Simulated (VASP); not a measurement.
Runs of VASP 6.6.1 on PtS. It takes space group F-43m (No. 216, cubic). The conventional cell has a = 5.791 Å, b = 5.791 Å, c = 5.791 Å, α = 90.00°, β = 90.00°, γ = 90.00°. Pt (site symmetry -43m) is surrounded by 4 S at 2.51 Å. S (site symmetry -43m) has 4 Pt at 2.51 Å as nearest neighbours. The cell comes from a database or a generator and needn't be the stable form of this composition.

| level | spin | U | fixed moment (μB) | gap on the mesh (eV) | pressure (GPa) | moment (μB) |
| --- | --- | --- | --- | --- | --- | --- |
| LDA | collinear, ferromagnetic start | - | 1 | - | (a) | 1.00 |
| LDA+U | collinear, zero start | Pt d U = 8 eV | - | none | -22.5 | 0.00 |
| LDA | collinear, ferromagnetic start | - | - | none | -19.4 | 0.00 |
| LDA+U | collinear, ferromagnetic start | Pt d U = 8 eV | 0 | - | -22.5 | 0.00 |

Alike in all rows: task single point; potentials or basis VASP PAW LDA potentials, release 64 (Pt, S); cell as given; k mesh 6 × 6 × 6; cutoff (eV) 520; smearing gaussian 0.05 eV.

Problem. Estimate the missing entries.

Solution. (a) -18.3.

Caveats: the total moment is fixed, so each spin has its own Fermi level (some runs); so large a pressure means that the cell lies far from this level's equilibrium, or that cutoff or potentials fall short (some runs).

A k mesh can miss the band edges, and the runs leave out spin-orbit coupling on Pt.

A gap of «none» marks a metal or a gap under the smearing width.

Wall times with 2 atoms in the input: LDA single point (2 runs), 9.7 to 14 s each; LDA+U single point (2 runs), 16 to 17 s each. They ran on one MPI rank of AMD EPYC 9R45 (Zen 5). Launch command: `mpirun -np 1 vasp_std > vasp.out`. Each time covers all that its run computed. The hosts were shared with other jobs.
